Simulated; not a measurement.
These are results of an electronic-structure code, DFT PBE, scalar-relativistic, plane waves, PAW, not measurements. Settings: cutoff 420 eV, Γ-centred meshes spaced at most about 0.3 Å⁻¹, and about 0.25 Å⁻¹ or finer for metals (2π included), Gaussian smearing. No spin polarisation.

Each guess is relaxed in cell and atoms at zero pressure, on a coarse mesh first where it starts far from rest and then on a converged one. The steps can't lower the symmetry of the start, but it can rise. Energies are static (0 K, no zero-point motion).

Two unrelaxed guesses for ZnSn2N2:

A.

```cif
data_structure
_symmetry_space_group_name_H-M 'P6/mmm'
_symmetry_Int_Tables_number 191
_cell_length_a 3.9713
_cell_length_b 3.9713
_cell_length_c 7.8968
_cell_angle_alpha 90.000
_cell_angle_beta 90.000
_cell_angle_gamma 120.000
_cell_volume 107.86
loop_
_atom_site_label
_atom_site_type_symbol
_atom_site_symmetry_multiplicity
_atom_site_Wyckoff_symbol
_atom_site_fract_x
_atom_site_fract_y
_atom_site_fract_z
_atom_site_occupancy
Zn1 Zn 1 b 0.00000 0.00000 0.50000 1
Sn1 Sn 2 e 0.00000 0.00000 0.17997 1
N1 N 2 d 0.33333 0.66667 0.50000 1
```

B.

```cif
data_structure
_symmetry_space_group_name_H-M 'Cmmm'
_symmetry_Int_Tables_number 65
_cell_length_a 4.7064
_cell_length_b 4.8181
_cell_length_c 7.7453
_cell_angle_alpha 90.000
_cell_angle_beta 90.000
_cell_angle_gamma 90.000
_cell_volume 175.63
loop_
_atom_site_label
_atom_site_type_symbol
_atom_site_symmetry_multiplicity
_atom_site_Wyckoff_symbol
_atom_site_fract_x
_atom_site_fract_y
_atom_site_fract_z
_atom_site_occupancy
Zn1 Zn 2 b 0.50000 0.00000 0.00000 1
Sn1 Sn 2 d 0.00000 0.00000 0.50000 1
Sn2 Sn 2 c 0.50000 0.00000 0.50000 1
N1 N 4 i 0.50000 0.65207 0.00000 1
```

Question: Where do they end, and which end is lower?

Answer: B ends lower, by 0.96 eV/atom. A: P6/mmm at 21.6 Å³/atom → P6/mmm at 21.1 Å³/atom; B: Cmmm at 17.6 Å³/atom → Cmmm at 24.7 Å³/atom. Counting N atoms around Sn and Zn (those within 1.25 times the shortest such distance or 1.15 times the sum of covalent radii, 1.27 where that leaves under three; a plus sign parts nearer from farther groups; the shortest distance is added where it exceeds 1.18 times the sum of covalent radii; a slash parts the counts of unlike sites), the end of A has Zn 6, Sn 6 from 4.0 Å and the end of B has Zn 2+4 from 2.8 Å, Sn 4 from 2.9 Å/12+4 from 4.0 Å. The end of B holds N–N pairs as short as in free N₂ molecules (shortest 1.13 Å); in the end of A the shortest N–N distance is 2.02 Å. End of A. Conventional cell: a = 3.504 Å, c = 9.933 Å. Zn is surrounded by 6 N at 2.02 Å and 2 Sn at 3.44 Å; around Sn lie 1 Sn at 3.05 Å, 1 Zn at 3.44 Å, 6 Sn at 3.50 Å and 6 N at 3.99 Å; N has 3 N at 2.02 Å, 3 Zn at 2.02 Å, 6 N at 3.50 Å and 6 Sn at 3.99 Å. End of B. Conventional cell: a = 6.394 Å, b = 6.795 Å, c = 5.684 Å. Zn has 2 N at 2.83 Å, 2 Sn at 2.84 Å and 4 N at 3.25 Å; around Sn on its first site lie 4 N at 2.90 Å, 2 Sn at 3.20 Å and 2 Sn at 3.40 Å; N has 1 N at 1.13 Å, 1 Zn at 2.83 Å, 2 Sn at 2.90 Å and 2 Zn at 3.25 Å; 1 more site not described.

Ends held by symmetry can be saddle points. Neither end is the lowest form computed: that has space group R-3m (No. 166) and lies 282 meV/atom below the better end. Even the lowest of the cells shown lies +0.52 eV/atom against the elements. Weakly bound directions are ill-defined at this level, which has no dispersion term (P6/mmm), and this can change margins and order among such cells. Some types were kept out of the candidates beforehand, so the set may lack a known form.
